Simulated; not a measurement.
A trial cell of Cd₃O, before relaxation:

```xyz
8
Lattice="3.3000 0.0000 0.0000 0.0000 3.3000 0.0000 0.0000 0.0000 14.2000" Properties=species:S:1:pos:R:3 pbc="T T T"
Cd    0.0000    1.6500   13.0214
Cd    1.6500    0.0000    1.1786
Cd    0.0000    1.6500    3.5500
Cd    1.6500    0.0000   10.6500
Cd    0.0000    1.6500    8.2786
Cd    1.6500    0.0000    5.9214
O     1.6500    0.0000   13.0214
O     0.0000    1.6500    1.1786
```

Theory: DFT PBE, scalar-relativistic, plane waves, PAW. Cutoff 420 eV, Gaussian smearing, Γ-centred meshes. Cell and atoms relax first on a coarse mesh, the cell is then made exact in the group found at 0.06 to 0.08 Å, and last on a converged mesh; the steps can't lower the symmetry of their start. No spin polarisation.

A guess keeps its type if space group and coordination stay and the shape of the cell changes little (axis ratios within about 15 %, angles within 6°); the volume may change.

Question: Does it keep its structure type, or change into something else?

Answer: It keeps its type. The symmetry stays P4/nmm (No. 129). The volume per atom shrinks by 3.5 %, from 19.3 to 18.7 Å³. The shortest distance goes from 2.33 Å (Cd–O) to 2.36 Å (Cd–O). The ratio c/a of the conventional cell changes by a factor of 0.93. Counting neighbours within 15 % of an atom's shortest distance, the start has Cd 1/5/12, O 6 and the end Cd 1/5/12, O 6.

The zero of energy is the elements' standard structures at the same level (O₂ as a molecule); no fitted shifts are applied.

Question: At what energy does it end?

Answer: −0.42 eV/atom.

The last run used a 10×10×4 mesh (in the run's order of axes) for its 8-atom cell and Gaussian smearing of 0.10 eV. A later test with randomly moved atoms ended 17 meV/atom lower on a coarse mesh, in Amm2 at a loose tolerance, which is no clear verdict on its stability. Another cell of the same search, in P-3m1, lies 48 meV/atom lower, so this cell isn't the stable form at this level.

In counts of neighbours, a slash parts the counts of unlike sites.

Wall-clock times with 8 atoms in the input, where recorded: PBE single point (2 runs), 19 s each; PBE cell relaxation (3 runs), 23 to 95 s each. They ran on one thread of AMD EPYC 9R45 (Zen 5). Launch command: `dft run input.yaml --threads 1 --pin off --max-ram 2560MiB --backend cpu --events-out ev --progress --plain --runs-dir out`. This isn't a like-for-like benchmark. The hosts were shared with other jobs. The program was a development build.
